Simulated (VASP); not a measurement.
# SiO (Pm-3m) in VASP: reference runs

Aim: a first look at SiO with PBE, on the cell as given and on a disturbed one.

All numbers are computed with VASP 6.6.1; they aren't measurements. Logs are shortened: lines on timing, memory, paths and dates and some standing lists are left out, and cuts for length are marked.

### 1 Starting point

The structure is cubic, space group Pm-3m (No. 221). The conventional cell has a = 2.807 Å, b = 2.807 Å, c = 2.807 Å, α = 90.00°, β = 90.00°, γ = 90.00°. Around Si (site symmetry m-3m) lie 8 O at 2.43 Å. Around O (site symmetry m-3m) lie 8 Si at 2.43 Å.

The cell was built by a generator and needn't be a form met in nature.

### 2 Single point, PBE

Input file INCAR:

```
SYSTEM = SiO
PREC = Accurate
ENCUT = 520
EDIFF = 1E-7
ISMEAR = -1
SIGMA = 0.05
LREAL = .False.
LASPH = .True.
NELM = 100
ALGO = Normal
ISIF = 2
LWAVE = .False.
LCHARG = .True.
GGA = PE
LELF = .True.
LVHAR = .True.
NBANDS = 12
```

Input file KPOINTS:

```
regular mesh
0
Gamma
  9 9 9
  0 0 0
```

Input file POSCAR:

```
SiO
1.0
    2.8069700000      0.0000000000      0.0000000000
    0.0000000000      2.8069700000      0.0000000000
    0.0000000000      0.0000000000      2.8069700000
Si O
1 1
Direct
    0.0000000000      0.0000000000      0.0000000000
    0.5000000000      0.5000000000      0.5000000000
```

Potentials or basis: VASP PAW PBE potentials, release 64 (Si, O).

Run with:

```
cat potpaw_PBE.64/Si/POTCAR potpaw_PBE.64/O/POTCAR > POTCAR
mpirun -np 1 vasp_std > vasp.out
```

OUTCAR:

```text
SYSTEM = SiO
   PREC = Accurate
   ENCUT = 520
   EDIFF = 1E-7
   ISMEAR = -1
   LREAL = .False.
   LASPH = .True.
   NELM = 100
   ISIF = 2
   GGA = PE

 ion  position               nearest neighbor table
   1  0.000  0.000  0.000-   2 2.43   2 2.43   2 2.43   2 2.43   2 2.43   2 2.43   2 2.43   2 2.43

   2  0.500  0.500  0.500-   1 2.43   1 2.43   1 2.43   1 2.43   1 2.43   1 2.43   1 2.43   1 2.43

  LATTYP: Found a simple cubic cell.
 ALAT       =     2.8069700000

  Lattice vectors:

 A1 = (   2.8069700000,   0.0000000000,   0.0000000000)
 A2 = (   0.0000000000,   2.8069700000,   0.0000000000)
 A3 = (   0.0000000000,   0.0000000000,   2.8069700000)

Analysis of symmetry for initial positions (statically):
=====================================================================
 Subroutine PRICEL returns:
 Original cell was already a primitive cell.

 Routine SETGRP: Setting up the symmetry group for a
 simple cubic supercell.

 Subroutine GETGRP returns: Found 48 space group operations
 (whereof 48 operations were pure point group operations)
 out of a pool of 48 trial point group operations.

The static configuration has the point symmetry O_h .

Analysis of symmetry for dynamics (positions and initial velocities):
=====================================================================
 Subroutine PRICEL returns:
 Original cell was already a primitive cell.

 Routine SETGRP: Setting up the symmetry group for a
 simple cubic supercell.

 Subroutine GETGRP returns: Found 48 space group operations
 (whereof 48 operations were pure point group operations)
 out of a pool of 48 trial point group operations.

The dynamic configuration has the point symmetry O_h .

 Subroutine INISYM returns: Found 48 space group operations
 (whereof 48 operations are pure point group operations),
 and found     1 'primitive' translations

----------------------------------------------------------------------------------------

                                     Primitive cell

  volume of cell :      22.1163

  direct lattice vectors                    reciprocal lattice vectors
     2.806970000  0.000000000  0.000000000     0.356256034  0.000000000  0.000000000
     0.000000000  2.806970000  0.000000000     0.000000000  0.356256034  0.000000000
     0.000000000  0.000000000  2.806970000     0.000000000  0.000000000  0.356256034

  length of vectors
     2.806970000  2.806970000  2.806970000     0.356256034  0.356256034  0.356256034

  position of ions in fractional coordinates (direct lattice)
     0.000000000  0.000000000  0.000000000
     0.500000000  0.500000000  0.500000000

  ion indices of the primitive-cell ions
   primitive index   ion index
                 1           1
                 2           2

----------------------------------------------------------------------------------------

 KPOINTS: regular mesh

Automatic generation of k-mesh.
 Grid dimensions read from file:
 generate k-points for:    9    9    9

 Generating k-lattice:

  Cartesian coordinates                     Fractional coordinates (reciprocal lattice)
     0.039584004  0.000000000  0.000000000     0.111111111  0.000000000  0.000000000
     0.000000000  0.039584004  0.000000000     0.000000000  0.111111111  0.000000000
     0.000000000  0.000000000  0.039584004     0.000000000  0.000000000  0.111111111

  Length of vectors
     0.039584004  0.039584004  0.039584004

  Shift w.r.t. Gamma in fractional coordinates (k-lattice)
     0.000000000  0.000000000  0.000000000

 Subroutine IBZKPT returns following result:
 ===========================================

 Found     35 irreducible k-points:

 Following reciprocal coordinates:
            Coordinates               Weight
  0.000000  0.000000  0.000000      1.000000
  0.111111  0.000000  0.000000      6.000000
  0.222222  0.000000  0.000000      6.000000
  0.333333  0.000000  0.000000      6.000000
  0.444444  0.000000  0.000000      6.000000
  0.111111  0.111111  0.000000     12.000000
[... 16 lines left out ...]
  0.333333  0.333333  0.111111     24.000000
  0.444444  0.333333  0.111111     48.000000
 [... further k-points ...]
   k-points           NKPTS =     35   k-points in BZ     NKDIM =     35   number of bands    NBANDS=     12
   number of dos      NEDOS =    301   number of ions     NIONS =      2
   total plane-waves  NPLWV =  13824
   dimension x,y,z NGX =    24 NGY =   24 NGZ =   24
   dimension x,y,z NGXF=    48 NGYF=   48 NGZF=   48
   ions per type =               1   1
   NGX,Y,Z   is equivalent  to a cutoff of  14.21, 14.21, 14.21 a.u.
   NGXF,Y,Z  is equivalent  to a cutoff of  28.43, 28.43, 28.43 a.u.
 SYSTEM =  SiO
   PREC   = accura    normal or accurate (medium, high low for compatibility)
   ISTART =      0    job   : 0-new  1-cont  2-samecut
   ICHARG =      2    charge: 1-file 2-atom 10-const
   ISPIN  =      1    spin polarized calculation?
   LNONCOLLINEAR =      F non collinear calculations
   LSORBIT =      F    spin-orbit coupling
   LASPH  =      T    aspherical Exc in radial PAW
   ENCUT  =  520.0 eV  38.22 Ry    6.18 a.u.   5.22  5.22  5.22*2*pi/ulx,y,z
   NELM   =    100;   NELMIN=  2; NELMDL= -5     # of ELM steps
   EDIFF  = 0.1E-06   stopping-criterion for ELM
   LREAL  =      F    real-space projection
   EDIFFG = 0.1E-05   stopping-criterion for IOM
   NSW    =      0    number of steps for IOM
   IBRION =     -1    ionic relax: 0-MD 1-quasi-New 2-CG
   NFREE  =      0    steps in history (QN), initial steepest desc. (CG)
   ISIF   =      2    stress and relaxation
   ISYM   =      2    0-nonsym 1-usesym 2-fastsym
   POTIM  = 0.5000    time-step for ionic-motion
   TEBEG  =    0.0;   TEEND  =   0.0 temperature during run
   PSTRESS=    0.0 pullay stress
   NELECT =      10.0000    total number of electrons
   NUPDOWN=      -1.0000    fix difference up-down
   EMIN   =  10.00;   EMAX   =-10.00  energy-range for DOS
   EFERMI =   0.00;   METHOD = LEGACY
   ISMEAR =    -1;   SIGMA  =   0.05  broadening in eV -4-tet -1-fermi 0-gaus
   EFERMI_NEDOS =   21; number of points for ismear=-14 and -15
   IALGO  =     38    algorithm
   IMIX   =      4    mixing-type and parameters
     AMIX     =   0.40;   BMIX     =  1.00
     AMIX_MAG =   1.60;   BMIX_MAG =  1.00
  volume/ion in A,a.u.               =      11.06        74.62
  Fermi-wavevector in a.u.,A,eV,Ry     =   1.256523  2.374484 21.481554  1.578850
  Thomas-Fermi vector in A             =   2.390227
   LORBIT       =      0    0 simple, 1 ext, 2 COOP (PROOUT), +10 PAW based schemes
   GGA     = PE    functional components
   LHFCALC =     F    Hartree Fock is set to
   AEXX    =    0.0000 exact exchange contribution
   IVDW    =     0    specifies the selected vdW correction
   LEPSILON=     F    determine dielectric tensor
   LRPA    =     F    only Hartree local field effects (RPA)
 non-spin polarized calculation
  energy-cutoff  :      520.00
  volume of cell :       22.12
 maximum number of plane-waves:       619
 NGX is ok and might be reduce to    24
   NGX = 11   NGY = 11   NGZ = 11

 number of electron      10.0000005 magnetization

 Free energy of the ion-electron system (eV)
  ---------------------------------------------------
  ext. energy  EPLUGINS =         0.00000000
  ---------------------------------------------------
  free energy    TOTEN  =       -10.39095691 eV

  energy without entropy =      -10.38852154  energy(sigma->0) =      -10.38973922

 E-fermi :   8.0923     XC(G=0): -11.4482

 val. band max:        7.8669859349   @ k =   0.2222   0.2222   0.2222
 cond. band min:       8.1262457716   @ k =   0.4444   0.1111   0.1111
 fundamental gap:      0.2592598367
 Fermi energy:         8.0922676274

 k-point     1 :       0.0000    0.0000    0.0000
  band No.  band energies     occupation
      1     -11.7821      2.00000
      2       1.1347      2.00000
      3       4.8066      2.00000
      4       4.8066      2.00000
      5       4.8066      2.00000
      6      14.0385      0.00000
      7      14.0385      0.00000
      8      16.2056      0.00000
      9      16.2056      0.00000
     10      16.2056      0.00000
     11      27.2177      0.00000
     12      27.2177      0.00000

 k-point     2 :       0.1111    0.0000    0.0000
  band No.  band energies     occupation
      1     -11.6674      2.00000
      2       0.6940      2.00000
      3       4.8885      2.00000
      4       4.8885      2.00000
      5       4.9249      2.00000
      6      13.2664      0.00000
      7      14.2335      0.00000
      8      16.0744      0.00000
      9      16.0744      0.00000
     10      17.3991      0.00000
     11      26.5432      0.00000
     12      26.5432      0.00000

 k-point     3 :       0.2222    0.0000    0.0000
  band No.  band energies     occupation
      1     -11.3538      2.00000
      2      -0.3801      2.00000
      3       5.1067      2.00000
      4       5.1067      2.00000
      5       5.3407      2.00000
      6      11.9306      0.00000
      7      14.7968      0.00000
      8      15.7071      0.00000
      9      15.7071      0.00000
     10      19.8036      0.00000
     11      25.3930      0.00000
     12      25.3930      0.00000

 k-point     4 :       0.3333    0.0000    0.0000
  band No.  band energies     occupation
      1     -10.9464      2.00000
      2      -1.5501      2.00000
      3       5.3772      2.00000
      4       5.3772      2.00000
      5       6.0579      2.00000
      6      10.4914      0.00000
      7      15.2284      0.00000
      8      15.2284      0.00000
      9      15.6304      0.00000
     10      22.5495      0.00000
     11      24.1362      0.00000
     12      24.5615      0.00000

 k-point     5 :       0.4444    0.0000    0.0000
  band No.  band energies     occupation
      1     -10.6391      2.00000
      2      -2.3061      2.00000
      3       5.5693      2.00000
      4       5.5693      2.00000
      5       6.8761      2.00000
      6       9.2797      0.00000
      7      14.8814      0.00000
      8      14.8814      0.00000
      9      16.4041      0.00000
     10      22.4505      0.00000
     11      24.1760      0.00000
     12      24.1760      0.00000
[... 228 lines left out ...]
      1     -10.5231      2.00000
      2      -0.8281      2.00000
      3       2.7201      2.00000
      4       4.9178      2.00000
      5       7.6957      1.99928
      6      10.1590      0.00000
      7      11.9407      0.00000
      8      14.7155      0.00000
      9      20.4000      0.00000
     10      21.2871      0.00000
     11      22.3768      0.00000
     12      24.7093      0.00000

 k-point    22 :       0.4444    0.2222    0.1111
  band No.  band energies     occupation
      1     -10.2663      2.00000
      2      -1.3043      2.00000
      3       2.9504      2.00000
      4       5.1987      2.00000
      5       7.2461      2.00000
      6       9.9015      0.00000
      7      11.4341      0.00000
      8      15.1992      0.00000
      9      19.8672      0.00000
     10      21.5362      0.00000
     11      21.9716      0.00000
     12      24.2768      0.00000

 k-point    23 :       0.3333    0.3333    0.1111
  band No.  band energies     occupation
      1     -10.2213      2.00000
      2      -0.3988      2.00000
      3       1.8244      2.00000
      4       5.2013      2.00000
      5       6.6077      2.00000
      6      10.2286      0.00000
      7      11.8331      0.00000
      8      14.8561      0.00000
      9      19.2676      0.00000
     10      21.8287      0.00000
     11      22.3594      0.00000
     12      23.2491      0.00000

 k-point    24 :       0.4444    0.3333    0.1111
  band No.  band energies     occupation
      1     -10.0041      2.00000
      2      -0.3642      2.00000
      3       1.7985      2.00000
      4       5.4059      2.00000
      5       5.4608      2.00000
      6      10.6855      0.00000
      7      11.4418      0.00000
      8      15.3336      0.00000
      9      18.2733      0.00000
     10      21.4881      0.00000
     11      22.2800      0.00000
     12      23.3200      0.00000

 [... further k-points ...]
[... 5 lines left out ...]
  --------------------------------------------------------------------------------------
  -------------------------------------------------------------------------------------
  Total        0.0108702      0.0108702      0.0108702     -0.0000000      0.0000000     -0.0000000
  in kB        0.7874746      0.7874746      0.7874746     -0.0000000      0.0000000     -0.0000000
  external PRESSURE =       0.7874746 kB  Pullay stress =       0.0000000 kB

 VOLUME and BASIS-vectors are now :
 -----------------------------------------------------------------------------
  energy-cutoff  :      520.00
  volume of cell :       22.12
      direct lattice vectors                 reciprocal lattice vectors
     2.806970000  0.000000000  0.000000000     0.356256034  0.000000000  0.000000000
     0.000000000  2.806970000  0.000000000     0.000000000  0.356256034  0.000000000
     0.000000000  0.000000000  2.806970000     0.000000000  0.000000000  0.356256034

 POSITION                                       TOTAL-FORCE (eV/Angst)
 -----------------------------------------------------------------------------------
      0.00000      0.00000      0.00000         0.000000      0.000000      0.000000
      1.40349      1.40349      1.40349         0.000000      0.000000      0.000000
 -----------------------------------------------------------------------------------
    total drift:                                0.000000      0.000000     -0.000000

  FREE ENERGIE OF THE ION-ELECTRON SYSTEM (eV)
  ---------------------------------------------------
  free  energy   TOTEN  =       -10.3909569062 eV

  energy  without entropy=      -10.3885215437  energy(sigma->0) =      -10.38973922
```

It took 5 s on 1 thread of Intel Xeon Platinum 8488C (Sapphire Rapids), shared host; peak memory 0.13 GiB.

Results:

* Free energy: -10.3910 eV
* Pressure: 0.1 GPa
* Band gap on the k mesh: none (metal or under the smearing width)

### 3 Single point, PBE (atoms moved at random, drawn with an rms of 0.05 Å)

Input file INCAR:

```
PREC = Accurate
ENCUT = 520
EDIFF = 1E-7
ISMEAR = -1
SIGMA = 0.05
LREAL = F
LASPH = T
NELM = 100
ALGO = Normal
ISIF = 2
LWAVE = F
LCHARG = T
GGA = PE
LELF = T
LVHAR = T
NBANDS = 12
```

Input file KPOINTS:

```
regular mesh
0
Gamma
  9 9 9
```

Input file POSCAR:

```
SiO
1.0
    2.8069700000      0.0000000000      0.0000000000
    0.0000000000      2.8069700000      0.0000000000
    0.0000000000      0.0000000000      2.8069700000
Si O
1 1
Direct
    0.0192480000      0.0045790000      0.0060680000
    0.4956340000      0.4934490000      0.5078420000
```

Potentials or basis: VASP PAW PBE potentials, release 64 (Si, O).

Run with:

```
cat potpaw_PBE.64/Si/POTCAR potpaw_PBE.64/O/POTCAR > POTCAR
mpirun -np 1 vasp_std > vasp.out
```

Wall time 33 s (1 thread of Intel Xeon Platinum 8488C (Sapphire Rapids), shared host); peak memory 0.2 GiB.

It converged, with:

| Quantity | Value |
| --- | --- |
| Free energy | -10.4108 eV |
| Pressure | 0.0 GPa |
| Largest force | 0.538 eV/Å |
| Band gap on the k mesh | none (metal or under the smearing width) |

Forces in eV/Å, atoms in the order of the input:
```
Si   0.485  0.230 -0.037
O   -0.485 -0.230  0.037
```

Stress tensor (GPa, compression positive):
```
 0.13 -0.21  0.03
-0.21 -0.04  0.02
 0.03  0.02 -0.08
```

Levels at points of the mesh, in eV from the Fermi level:
| k point | band 3 | band 4 | band 5 | band 6 | band 7 | band 8 |
| --- | --- | --- | --- | --- | --- | --- |
| (0.00, 0.00, 0.00) | -3.30 | -3.30 | -3.28 | 5.90 | 5.94 | 8.13 |
